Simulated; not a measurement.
# Cu2O: the cell at several levels of theory

One table from this session's results is given with a row withheld; the runs are named, their logs left out.

Program: an electronic-structure code. PAW datasets, plane waves, zero pressure. Note: simulated data, non-magnetic, for a generated structure that need not be the stable one.

## The system as given

This is the cell as the run starts from it, not yet at rest; its lengths are not the crystal's.

It is cubic, Fm-3m (No. 225); conventional cell a = 4.423 Å, 7.21 Å³ an atom. Around O lie 8 Cu at 1.92 Å; around Cu lie 4 O at 1.92 Å.

Coordinates:

```cif
data_structure
_symmetry_space_group_name_H-M 'Fm-3m'
_symmetry_Int_Tables_number 225
_cell_length_a 4.4226
_cell_length_b 4.4226
_cell_length_c 4.4226
_cell_angle_alpha 90.000
_cell_angle_beta 90.000
_cell_angle_gamma 90.000
_cell_volume 86.51
loop_
_atom_site_label
_atom_site_type_symbol
_atom_site_symmetry_multiplicity
_atom_site_Wyckoff_symbol
_atom_site_fract_x
_atom_site_fract_y
_atom_site_fract_z
_atom_site_occupancy
O1 O 4 a 0.00000 0.00000 0.00000 1
Cu1 Cu 8 c 0.25000 0.75000 0.75000 1
```

Set-up of the first run:

The input, input.yaml:

```yaml
crystal:
  lattice:
    - [0.0, 2.2113161942, 2.2113161942]
    - [2.2113161942, 0.0, 2.2113161942]
    - [2.2113161942, 2.2113161942, 0.0]
  atoms:
    - { symbol: O, position: [0.0, 0.0, 0.0] }
    - { symbol: Cu, position: [0.25, 0.25, 0.25] }
    - { symbol: Cu, position: [0.75, 0.75, 0.75] }
kpoints:
  mp_grid: { grid: [10, 10, 10] }
hamiltonian:
  xc: pbe
scf:
  occupations: { method: fermi_dirac, width: 0.02 }
relax:
  f_tol: 0.005
  cell: {}
```

Run with:

```sh
dft run input.yaml --threads 2 --pin off --max-ram 2211MiB --backend cpu --events-out ev --progress --plain --runs-dir out
```

Among the steps run: Relaxation with PBE; Relaxing with r2SCAN; Relaxing with PBEsol; LDA: cell and atoms; Relaxing with HSE06.

One of the session's tables, all rows but one given; the rest of the session is left out.

| level | a (Å) | volume (Å³/atom) |
| --- | --- | --- |
| PBE | 5.169 | 11.512 |
| r2SCAN | 5.093 | 11.006 |
| PBEsol | ? | ? |
| LDA | 4.995 | 10.387 |
| HSE06 | 5.122 | 11.200 |

**Question.** Estimate the row for PBEsol.

The run gave: a (Å): 5.067; volume (Å³/atom): 10.843. In the column «a (Å)» it lies between LDA (4.995) and r2SCAN (5.093).

LDA gives the smallest cell and PBE the largest; they differ by 10.8 % in volume, a mean of 3.5 % in length. The meshes differ: PBE 10×10×10, r2SCAN 8×8×8, PBEsol 8×8×8, LDA 8×8×8, HSE06 6×6×6.

Limits of these values: Warnings in the runs' records: filled band counts differ across k points.

Wall time of the runs with 3 atoms in the input: PBEsol relaxation, 6.4 s; LDA relaxation, 7.1 s; r2SCAN relaxation, 12 s; PBE relaxation, 17 s; HSE06 relaxation, 2.1 min. They ran on 2 threads of Arm Neoverse V1. The times give a sense of scale, and aren't a controlled comparison. The hosts were shared with other jobs. The program was a development build.
